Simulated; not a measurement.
# Nb3WC4 polymorphs, one row open

Computed with an electronic-structure code, DFT PBE, scalar-relativistic, plane waves, PAW. All cells share a 420 eV cutoff and Γ-centred k meshes spaced at most about 0.3 Å⁻¹ (about 0.25 or finer for metals, 2π included). No spin polarisation.

All energies are static (0 K, no zero-point motion). Rows are sorted by volume; energies count from the lowest form computed. Coordination counts C atoms around Nb and W (those within 1.25 times the shortest such distance or 1.15 times the sum of covalent radii, 1.27 where that leaves under three).

| row | form | source | atoms | coordination | V (Å³/atom) | gap on mesh (eV) | ΔE (meV/atom) |
| --- | --- | --- | --- | --- | --- | --- | --- |
| 1 | P6_3/mmc | invented | 16 | Nb 6, W 6 | 11.0 | 0 | 0 |
| 2 | I4/mmm | invented | 8 | Nb 6, W 6 | 11.0 | 0 | 22 |
| 3 | Cmmm | invented | 8 | Nb 6, W 6 | 11.1 | 0 | ? |
| 4 | Pm-3m | invented | 8 | Nb 6, W 6 | 11.1 | 0 | 33 |
| 5 | R-3m | invented | 8 | Nb 6, W 6 | 11.1 | 0 | 18 |
| 6 | P4/mmm | invented | 8 | Nb 6, W 6 | 11.1 | 0 | 29 |

The cell of row 3:

```yaml
crystal:
  lattice:
    - [3.15221, -4.45533, 0.00000]
    - [3.15221, 4.45533, 0.00000]
    - [0.00000, 0.00000, 3.14762]
  atoms:
    - { symbol: Nb, position: [0.00000, 0.50000, 0.50000] }
    - { symbol: Nb, position: [0.50000, 0.00000, 0.50000] }
    - { symbol: Nb, position: [0.00000, 0.00000, 0.00000] }
    - { symbol: W, position: [0.50000, 0.50000, 0.00000] }
    - { symbol: C, position: [0.25238, 0.74762, 0.00000] }
    - { symbol: C, position: [0.74465, 0.74465, 0.50000] }
    - { symbol: C, position: [0.25535, 0.25535, 0.50000] }
    - { symbol: C, position: [0.74762, 0.25238, 0.00000] }
```

Question: Estimate the missing energy, and say where the row ranks.

Answer: 15 meV/atom, which puts it above row 1 and level, within the accuracy, with row 5. Counting C atoms around Nb and W, row 3 and the lowest form (row 1) both have Nb 6, W 6.

An observed structure of this formula, if there is one, may be missing.

For metals, differences of a few meV/atom aren't resolved. These runs have no spin–orbit coupling, which can matter for W. Cells relaxed within their symmetry can be saddle points. Some candidate types were left out of the draw beforehand, so a known form may be missing.
